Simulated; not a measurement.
Structure: a 12-atom cell of ZrO2 built on polar orthorhombic HfO2 (relaxed group Pca2_1), at its r2SCAN minimum. Zr has 7 O at 2.04–2.27 Å; O has 3 Zr at 2.04–2.16 Å; O has 4 Zr at 2.13–2.27 Å.

Space group Pca2_1 (No. 29). a = 5.287 Å, b = 5.073 Å, c = 5.098 Å, α = 90.00°, β = 90.00°, γ = 90.00°
```json
{"atom": "Zr", "site": "4a", "symmetry": "1", "x": "0.0306", "y": "0.2665", "z": "0.2409"}
{"atom": "O", "site": "4a", "symmetry": "1", "x": "0.3659", "y": "0.0678", "z": "0.3825"}
{"atom": "O", "site": "4a", "symmetry": "1", "x": "0.7294", "y": "0.4636", "z": "0.4896"}
```

The questions ask for values computed with a plane-wave code on this geometry. (Calculated; non-magnetic; the phase may be known or hypothetical.)

Given (6×6×6 mesh): The r2SCAN gap is indirect, 4.40 eV (Γ to Y), below the direct gap of 4.52 eV at S–Y (0.90 of the way from S).

(1) Estimate the gap with PBE+SOC on 6×6×6.

(2) How does the gap change from r2SCAN to HSE06 (4×4×4)?

(3) What does PBE0 give for the gap (4×4×4 mesh)?

(4) What do these levels agree on?

Answers

(1) With PBE+SOC the valence top lies at Y–Γ (0.99 of the way from Y) and the conduction bottom at Y, 3.89 eV higher; the smallest vertical gap, at S–Y (0.90 of the way from S), is 4.00 eV. Spin-orbit coupling itself accounts for 0.00 eV. The gap differs by -0.51 eV from r2SCAN's.

(2) HSE06 gives an indirect gap of 5.51 eV, from Γ to Y; the least direct gap is 5.63 eV at S–Y (0.90 of the way from S). The gap differs by +1.11 eV from r2SCAN's.

(3) With PBE0 the valence top lies at Γ and the conduction bottom at Y, 6.28 eV higher; the smallest vertical gap, at S–Y (0.90 of the way from S), is 6.40 eV. The gap differs by +1.88 eV from r2SCAN's.

(4) r2SCAN covers 32 % of the step from PBE to HSE06. For gaps to 0.1 eV, spin-orbit coupling (up to 0.01 eV here) can be left out. Among these functionals the gap stays indirect.

Only the levels marked +SOC include spin-orbit coupling.

The meshes of the hybrids are coarse, so their gaps aren't converged to the digits shown.

Timing: 7 timed runs behind this (inputs of 12 atoms) took 8.7 s to 2.2 min of wall time each (median 42 s), on one NVIDIA H100 GPU, with 2 threads of AMD EPYC 7R13 (Zen 3). Among them: r2SCAN single point, 8.7 s; PBE band structure, 8.8 s; r2SCAN relaxation, 21 s; PBE relaxation, 55 s; PBE0 single point, 2 min; HSE06 single point, 2.2 min. Each time covers all that its run computed. The hosts were shared, so the times are rough. The program was a development build.
